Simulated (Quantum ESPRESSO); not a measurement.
# GaP (F-43m): zone-centre phonons, part 4 of 5

Which modes does GaP (F-43m) have at the zone centre?

Quantum ESPRESSO 7.5; DFT PBE, scalar-relativistic, plane waves, PseudoDojo norm-conserving pseudopotentials.

So far, gap on the k-mesh (eV): step 2 (a probe with smearing) 1.65; step 3 (relaxation) 1.56; step 7 (check by a frozen phonon) 1.49; step 9 (self-consistent run for the response, volume × 0.94) 1.59.

## Step 10: Linear response at Γ, volume × 0.94

It starts from a fresh copy of the ground state of step 9.

ph.in

```
phonons
 &inputph
    prefix='x',
    outdir='./tmp',
    fildyn='s.dyn',
    tr2_ph=1.0d-18,
    epsil=.true.,
 /
0.000000000000 0.000000000000 0.000000000000
```

The run is started by

```
OMP_NUM_THREADS=1 mpirun -n 4 ph.x -nk 4 -in ph.in > ph.out
```

The program printed:

```text
[banners, grids, parts of the stress and lines that vanish by symmetry left out]
[banner, memory and clock lines left out]
Program PHONON v.7.5

     ./tmp/x.save/

     IMPORTANT: XC functional enforced from input :
     Exchange-correlation= PBE
                           (   1   4   3   4   0   0   0)
     Any further DFT definition will be discarded
     Please, verify this is what you really want

     G-vector sticks info

     Reading collected, re-writing distributed wavefunctions in ./tmp/

     Number and degeneracy of irreps per q-point
       N         xq(1)         xq(2)         xq(3)   N irreps
       1   0.000000000   0.000000000   0.000000000       2
        3   3

     Calculation of q =    0.0000000   0.0000000   0.0000000

     phonons

     bravais-lattice index     =            0
     lattice parameter (alat)  =       7.2100  a.u.
     unit-cell volume          =     265.0234 (a.u.)^3
     number of atoms/cell      =            2
     number of atomic types    =            2
     kinetic-energy cut-off    =      88.0000  Ry
     charge density cut-off    =     352.0000  Ry
     convergence threshold     =      1.0E-18
     beta                      =       0.7000
     number of iterations used =            4
     Exchange-correlation= PBE
                           (   1   4   3   4   0   0   0)

     celldm(1)=    7.20996  celldm(2)=    0.00000  celldm(3)=    0.00000
     celldm(4)=    0.00000  celldm(5)=    0.00000  celldm(6)=    0.00000

     crystal axes: (cart. coord. in units of alat)
               a(1) = ( -0.7071  0.0000  0.7071 )
               a(2) = (  0.0000  0.7071  0.7071 )
               a(3) = ( -0.7071  0.7071  0.0000 )

     reciprocal axes: (cart. coord. in units 2 pi/alat)
               b(1) = ( -0.7071 -0.7071  0.7071 )
               b(2) = (  0.7071  0.7071  0.7071 )
               b(3) = ( -0.7071  0.7071 -0.7071 )

     Atoms inside the unit cell:

     Cartesian axes

     site n.  atom      mass           positions (alat units)
        1  Ga     69.7230   tau(    1) = (    0.00000    0.00000    0.00000  )
        2  P      30.9738   tau(    2) = (   -0.35355    0.35355    0.35355  )

     Computing dynamical matrix for
                    q = (   0.0000000   0.0000000   0.0000000 )

     25 Sym.Ops. (with q -> -q+G )

     G cutoff =  463.4993  (  29603 G-vectors)     FFT grid: ( 45, 45, 45)
     number of k points=    29
                       cart. coord. in units 2pi/alat
        k(    1) = (   0.0000000   0.0000000   0.0000000), wk =   0.0039062
        k(    2) = (  -0.0883883   0.0883883  -0.0883883), wk =   0.0312500
        k(    3) = (  -0.1767767   0.1767767  -0.1767767), wk =   0.0312500
        [... further k-points left out ...]

     PseudoPot. # 1 for Ga read from file:
     ./pseudo/Ga.upf
     Pseudo is Norm-conserving + core correction, Zval = 13.0
     Using radial grid of 1902 points,  6 beta functions with:
                l(1) =   0
                l(2) =   0
                l(3) =   1
                l(4) =   1
                l(5) =   2
                l(6) =   2

     PseudoPot. # 2 for P  read from file:
     ./pseudo/P.upf
     Pseudo is Norm-conserving + core correction, Zval =  5.0
     Using radial grid of 1298 points,  6 beta functions with:
                l(1) =   0
                l(2) =   0
                l(3) =   1
                l(4) =   1
                l(5) =   2
                l(6) =   2

     Mode symmetry, T_d (-43m)  point group:

     Electric field:
     Dielectric constant
     Born effective charges as d Force / d E

     Atomic displacements:
     There are    2 irreducible representations

     Representation     1      3 modes -  To be done

     Representation     2      3 modes -  To be done

     Alpha used in Ewald sum =   2.8000

     Electric Fields Calculation

      iter #   1   av.it.:   9.0
      thresh= 1.000E-02 alpha_mix =  0.700 |ddv_scf|^2 =  1.492E-07

      iter #   2   av.it.:  16.5
      thresh= 3.862E-05 alpha_mix =  0.700 |ddv_scf|^2 =  1.491E-08

      iter #   3   av.it.:  16.2
      thresh= 1.221E-05 alpha_mix =  0.700 |ddv_scf|^2 =  6.234E-10

      iter #   4   av.it.:  16.2
      thresh= 2.497E-06 alpha_mix =  0.700 |ddv_scf|^2 =  2.127E-11

      iter #   5   av.it.:  17.2
      thresh= 4.612E-07 alpha_mix =  0.700 |ddv_scf|^2 =  9.547E-13

      iter #   6   av.it.:  17.0
      thresh= 9.771E-08 alpha_mix =  0.700 |ddv_scf|^2 =  1.694E-14

      iter #   7   av.it.:  16.6
      thresh= 1.302E-08 alpha_mix =  0.700 |ddv_scf|^2 =  7.231E-16

      iter #   8   av.it.:  17.0
      thresh= 2.689E-09 alpha_mix =  0.700 |ddv_scf|^2 =  1.060E-17

      iter #   9   av.it.:  16.7
      thresh= 3.256E-10 alpha_mix =  0.700 |ddv_scf|^2 =  1.514E-19

     End of electric fields calculation

          Dielectric constant in cartesian axis

          (      10.946169155      -0.000000000      -0.000000000 )
          (      -0.000000000      10.946169155       0.000000000 )
          (      -0.000000000       0.000000000      10.946169155 )

          Effective charges (d Force / dE) in cartesian axis without acoustic sum rule applied (asr)

           atom    1  Ga    Mean Z*:        2.09486
      Ex  (        2.09486        0.00000       -0.00000 )
      Ey  (       -0.00000        2.09486       -0.00000 )
      Ez  (        0.00000        0.00000        2.09486 )
           atom    2  P     Mean Z*:       -2.19559
      Ex  (       -2.19559       -0.00000        0.00000 )
      Ey  (       -0.00000       -2.19559       -0.00000 )
      Ez  (       -0.00000       -0.00000       -2.19559 )

          Effective charges Sum: Mean:       -0.10073
             -0.10073       -0.00000        0.00000
             -0.00000       -0.10073        0.00000
             -0.00000       -0.00000       -0.10073

          Effective charges (d Force / dE) in cartesian axis with asr applied:
           atom    1  Ga    Mean Z*:        2.14523
      E*x (        2.14523        0.00000       -0.00000 )
      E*y (       -0.00000        2.14523        0.00000 )
      E*z (        0.00000        0.00000        2.14523 )
           atom    2  P     Mean Z*:       -2.14523
      E*x (       -2.14523       -0.00000        0.00000 )
      E*y (        0.00000       -2.14523       -0.00000 )
      E*z (       -0.00000       -0.00000       -2.14523 )

     Representation #   1 modes #   1   2   3

     Self-consistent Calculation

      iter #   1   av.it.:   7.8
      thresh= 1.000E-02 alpha_mix =  0.700 |ddv_scf|^2 =  4.441E-08

      iter #   2   av.it.:  16.7
      thresh= 2.107E-05 alpha_mix =  0.700 |ddv_scf|^2 =  3.703E-09

      iter #   3   av.it.:  16.7
      thresh= 6.085E-06 alpha_mix =  0.700 |ddv_scf|^2 =  7.019E-11

      iter #   4   av.it.:  17.1
      thresh= 8.378E-07 alpha_mix =  0.700 |ddv_scf|^2 =  7.873E-12

      iter #   5   av.it.:  17.2
      thresh= 2.806E-07 alpha_mix =  0.700 |ddv_scf|^2 =  2.394E-14

[...]
End of self-consistent calculation

     Convergence has been achieved

     Representation #   2 modes #   4   5   6

     Self-consistent Calculation

[...]
iter #   3   av.it.:  17.5
      thresh= 8.190E-05 alpha_mix =  0.700 |ddv_scf|^2 =  9.511E-10

      iter #   4   av.it.:  17.5
      thresh= 3.084E-06 alpha_mix =  0.700 |ddv_scf|^2 =  2.550E-11

      iter #   5   av.it.:  16.9
      thresh= 5.050E-07 alpha_mix =  0.700 |ddv_scf|^2 =  7.156E-13

      iter #   6   av.it.:  17.0
      thresh= 8.459E-08 alpha_mix =  0.700 |ddv_scf|^2 =  2.767E-14

      iter #   7   av.it.:  16.7
      thresh= 1.663E-08 alpha_mix =  0.700 |ddv_scf|^2 =  1.544E-15

      iter #   8   av.it.:  16.8
      thresh= 3.929E-09 alpha_mix =  0.700 |ddv_scf|^2 =  3.717E-17

      iter #   9   av.it.:  16.8
      thresh= 6.096E-10 alpha_mix =  0.700 |ddv_scf|^2 =  4.528E-19

     End of self-consistent calculation

     Convergence has been achieved

     Number of q in the star =    1
     List of q in the star:
          1   0.000000000   0.000000000   0.000000000

          Dielectric constant in cartesian axis

          (      10.946169155      -0.000000000      -0.000000000 )
          (      -0.000000000      10.946169155       0.000000000 )
          (      -0.000000000       0.000000000      10.946169155 )

          Effective charges (d Force / dE) in cartesian axis without acoustic sum rule applied (asr)

           atom    1  Ga    Mean Z*:        2.09486
      Ex  (        2.09486        0.00000       -0.00000 )
      Ey  (       -0.00000        2.09486       -0.00000 )
      Ez  (        0.00000        0.00000        2.09486 )
           atom    2  P     Mean Z*:       -2.19559
      Ex  (       -2.19559       -0.00000        0.00000 )
      Ey  (       -0.00000       -2.19559       -0.00000 )
      Ez  (       -0.00000       -0.00000       -2.19559 )

          Effective charges Sum: Mean:       -0.10073
             -0.10073       -0.00000        0.00000
             -0.00000       -0.10073        0.00000
             -0.00000       -0.00000       -0.10073

          Effective charges (d Force / dE) in cartesian axis with asr applied:
           atom    1  Ga    Mean Z*:        2.14523
      E*x (        2.14523        0.00000       -0.00000 )
      E*y (       -0.00000        2.14523        0.00000 )
      E*z (        0.00000        0.00000        2.14523 )
           atom    2  P     Mean Z*:       -2.14523
      E*x (       -2.14523       -0.00000        0.00000 )
      E*y (        0.00000       -2.14523       -0.00000 )
      E*z (       -0.00000       -0.00000       -2.14523 )

     Diagonalizing the dynamical matrix

     q = (    0.000000000   0.000000000   0.000000000 )

 **************************************************************************
     freq (    1) =       0.057124 [THz] =       1.905447 [cm-1]
     freq (    2) =       0.057124 [THz] =       1.905447 [cm-1]
     freq (    3) =       0.057124 [THz] =       1.905447 [cm-1]
     freq (    4) =      11.146564 [THz] =     371.809359 [cm-1]
     freq (    5) =      11.146564 [THz] =     371.809359 [cm-1]
     freq (    6) =      11.146564 [THz] =     371.809359 [cm-1]
 **************************************************************************

     Mode symmetry, T_d (-43m)  point group:

     freq (   1-   3) =          1.9  [cm-1]   --> T_2  G_15 P_4   I+R
     freq (   4-   6) =        371.8  [cm-1]   --> T_2  G_15 P_4   I+R
```

Wall time 1.8 min (4 MPI ranks of Intel Xeon 6975P-C (Granite Rapids), shared host); 7.1 min of CPU time.

Read from the output:

* miss of the charge sum rule: 0.1007 e
* largest acoustic frequency at the zone centre before the sum rule: 1.91 cm⁻¹
* highest optical zone-centre mode (no LO-TO term): 371.8 cm⁻¹
* lowest optical zone-centre mode: 371.8 cm⁻¹
* mean high-frequency dielectric constant: 10.95
* largest Born charge in size (third of the trace): 2.196 e

Born charge (rows field, columns displacement), before the sum rule (e), principal values of the symmetric part by kind of site:

| atom | atoms with these values | low | middle | high | mean |
| --- | --- | --- | --- | --- | --- |
| Ga1 | 1 | 2.09 | 2.09 | 2.09 | 2.09 |
| P2 | 1 | -2.20 | -2.20 | -2.20 | -2.20 |

In full for P2:

```
-2.20  0.00  0.00
 0.00 -2.20  0.00
 0.00  0.00 -2.20
```

High-frequency dielectric tensor:

```
10.95  0.00  0.00
 0.00 10.95  0.00
 0.00  0.00 10.95
```

The highest optical mode without the LO-TO term lies at 371.8 cm⁻¹.

## Step 11: Self-consistent run for the response, volume × 0.97

scf.in

```
 &control
    calculation='scf',
    prefix='x',
    outdir='./tmp',
    pseudo_dir='./pseudo',
    tprnfor=.true.,
    tstress=.true.,
 /
 &system
    ibrav=0,
    nat=2,
    ntyp=2,
    ecutwfc=88.0,
    occupations='fixed',
    nbnd=11,
 /
 &electrons
    conv_thr=1.0d-12,
    mixing_beta=0.7,
    electron_maxstep=100,
 /
ATOMIC_SPECIES
 Ga     69.7230  Ga.upf
 P      30.9738  P.upf
CELL_PARAMETERS angstrom
    -2.726259467    0.000000000    2.726259467
     0.000000000    2.726259467    2.726259467
    -2.726259467    2.726259467    0.000000000
ATOMIC_POSITIONS crystal
 Ga     0.000000000   0.000000000   0.000000000
 P      0.250000000   0.250000000   0.250000000
K_POINTS automatic
 8 8 8 0 0 0
```

The run is started by

```
OMP_NUM_THREADS=1 mpirun -n 4 pw.x -nk 4 -in scf.in > scf.out
```

The program printed:

```text
[banners, grids, parts of the stress and lines that vanish by symmetry left out]
[banner, memory and clock lines left out]
Program PWSCF v.7.5

[...]
kinetic-energy cutoff     =      88.0000  Ry
     charge density cutoff     =     352.0000  Ry
     scf convergence threshold =      1.0E-12
[...]
Exchange-correlation= PBE
                           (   1   4   3   4   0   0   0)
[...]
24 Sym. Ops. (no inversion) found
[...]
number of k points=    29
[...]
End of self-consistent calculation
[...]
highest occupied, lowest unoccupied level (ev):     7.5984    9.2447
!    total energy              =    -166.85737890 Ry
[...]
convergence has been achieved in  12 iterations
[...]
atom    1 type  1   force =     0.00000000   -0.00000000    0.00000000
     atom    2 type  2   force =     0.00000000    0.00000000   -0.00000000
     Total force =     0.000000     Total SCF correction =     0.000000
[...]
total   stress  (Ry/bohr**3)                   (kbar)     P=       25.08
[...]
XML data file, charge density, pseudopotentials, collected wavefunctions
```

Run time: 5.9 s. Hardware: 4 MPI ranks; 23 s of CPU time.

Read from the output:

```
volume per atom   : 20.26 Å³
pressure          : 2.508 GPa
gap on the k-mesh : 1.646 eV
```

## Step 12: Linear response at Γ, volume × 0.97

It starts from a fresh copy of the ground state of step 11.

ph.in is that of step 10.

The run is started by

```
OMP_NUM_THREADS=1 mpirun -n 4 ph.x -nk 4 -in ph.in > ph.out
```

The program printed:

```text
[banners, grids, parts of the stress and lines that vanish by symmetry left out]
[banner, memory and clock lines left out]
Program PHONON v.7.5

[...]
Exchange-correlation= PBE
                           (   1   4   3   4   0   0   0)
[...]
kinetic-energy cut-off    =      88.0000  Ry
     charge density cut-off    =     352.0000  Ry
     convergence threshold     =      1.0E-18
[...]
Exchange-correlation= PBE
                           (   1   4   3   4   0   0   0)
[...]
q = (   0.0000000   0.0000000   0.0000000 )
     25 Sym.Ops. (with q -> -q+G )
     G cutoff =  473.3093  (  30467 G-vectors)     FFT grid: ( 45, 45, 45)
     number of k points=    29
[...]
Mode symmetry, T_d (-43m)  point group:
[...]
Dielectric constant
[...]
End of electric fields calculation
          Dielectric constant in cartesian axis
          (      11.279154589      -0.000000000       0.000000000 )
[...]
Ey  (       -0.00000        2.14738        0.00000 )
      Ez  (       -0.00000        0.00000        2.14738 )
           atom    2  P     Mean Z*:       -2.25201
      Ex  (       -2.25201        0.00000        0.00000 )
      Ey  (        0.00000       -2.25201       -0.00000 )
      Ez  (        0.00000        0.00000       -2.25201 )
          Effective charges Sum: Mean:       -0.10464
[...]
Effective charges (d Force / dE) in cartesian axis with asr applied:
           atom    1  Ga    Mean Z*:        2.19970
[...]
atom    2  P     Mean Z*:       -2.19970
[...]
q = (    0.000000000   0.000000000   0.000000000 )
[...]
freq (    1) =      -0.072124 [THz] =      -2.405790 [cm-1]
     freq (    2) =      -0.072124 [THz] =      -2.405790 [cm-1]
     freq (    3) =      -0.072124 [THz] =      -2.405790 [cm-1]
     freq (    4) =      10.731006 [THz] =     357.947819 [cm-1]
     freq (    5) =      10.731006 [THz] =     357.947819 [cm-1]
     freq (    6) =      10.731006 [THz] =     357.947819 [cm-1]
[...]
Mode symmetry, T_d (-43m)  point group:
     freq (   1-   3) =         -2.4  [cm-1]   --> T_2  G_15 P_4   I+R
     freq (   4-   6) =        357.9  [cm-1]   --> T_2  G_15 P_4   I+R
```

It took 1.9 min on 4 MPI ranks; 7.5 min of CPU time.

Numbers from this step:

```
miss of the charge sum rule                                       : 0.1046 e
largest acoustic frequency at the zone centre before the sum rule : -2.41 cm⁻¹
highest optical zone-centre mode (no LO-TO term)                  : 357.9 cm⁻¹
lowest optical zone-centre mode                                   : 357.9 cm⁻¹
mean high-frequency dielectric constant                           : 11.28
largest Born charge in size (third of the trace)                  : 2.252 e
```

Born charge (rows field, columns displacement), before the sum rule (e), principal values of the symmetric part by kind of site:

| atom | atoms with these values | low | middle | high | mean |
| --- | --- | --- | --- | --- | --- |
| Ga1 | 1 | 2.15 | 2.15 | 2.15 | 2.15 |
| P2 | 1 | -2.25 | -2.25 | -2.25 | -2.25 |

In full for P2:

```
-2.25  0.00  0.00
 0.00 -2.25  0.00
 0.00  0.00 -2.25
```

The highest optical mode without the LO-TO term lies at 357.9 cm⁻¹, -13.9 from the run before.

## Step 13: Self-consistent run for the response, volume × 1.03

scf.in, as its differences from that of step 11:

```diff
@@ -25,5 +25,5 @@
 CELL_PARAMETERS angstrom
-    -2.726259467    0.000000000    2.726259467
-     0.000000000    2.726259467    2.726259467
-    -2.726259467    2.726259467    0.000000000
+    -2.781350259    0.000000000    2.781350259
+     0.000000000    2.781350259    2.781350259
+    -2.781350259    2.781350259    0.000000000
 ATOMIC_POSITIONS crystal
```

The run is started by

```
OMP_NUM_THREADS=1 mpirun -n 4 pw.x -nk 4 -in scf.in > scf.out
```

The program printed:

```text
[banners, grids, parts of the stress and lines that vanish by symmetry left out]
[banner, memory and clock lines left out]
Program PWSCF v.7.5

[...]
kinetic-energy cutoff     =      88.0000  Ry
     charge density cutoff     =     352.0000  Ry
     scf convergence threshold =      1.0E-12
[...]
Exchange-correlation= PBE
                           (   1   4   3   4   0   0   0)
[...]
24 Sym. Ops. (no inversion) found
[...]
number of k points=    29
[...]
End of self-consistent calculation
[...]
highest occupied, lowest unoccupied level (ev):     6.8351    8.1558
!    total energy              =    -166.85746327 Ry
[...]
convergence has been achieved in  11 iterations
[...]
atom    1 type  1   force =    -0.00000000   -0.00000000    0.00000000
     atom    2 type  2   force =     0.00000000    0.00000000   -0.00000000
     Total force =     0.000000     Total SCF correction =     0.000000
[...]
total   stress  (Ry/bohr**3)                   (kbar)     P=      -21.18
[...]
XML data file, charge density, pseudopotentials, collected wavefunctions
```

The job ended after 5.6 s (4 MPI ranks; 22 s of CPU time).

This step gave:

* volume per atom: 21.52 Å³
* pressure: -2.118 GPa
* gap on the k-mesh: 1.321 eV

[end of part 4 of 5]

[Host names and launcher messages were left out of these logs when they were recorded.]

[Logs are printed without paths, hosts, clocks, repeated set-up lines and the standing remarks that a program may print on its own settings, such as how far it seeks lower states.]

[Hosts, paths, dates, database ids (printed as entryN), source tags and the programs' standing remarks are cut or masked in the printed files.]
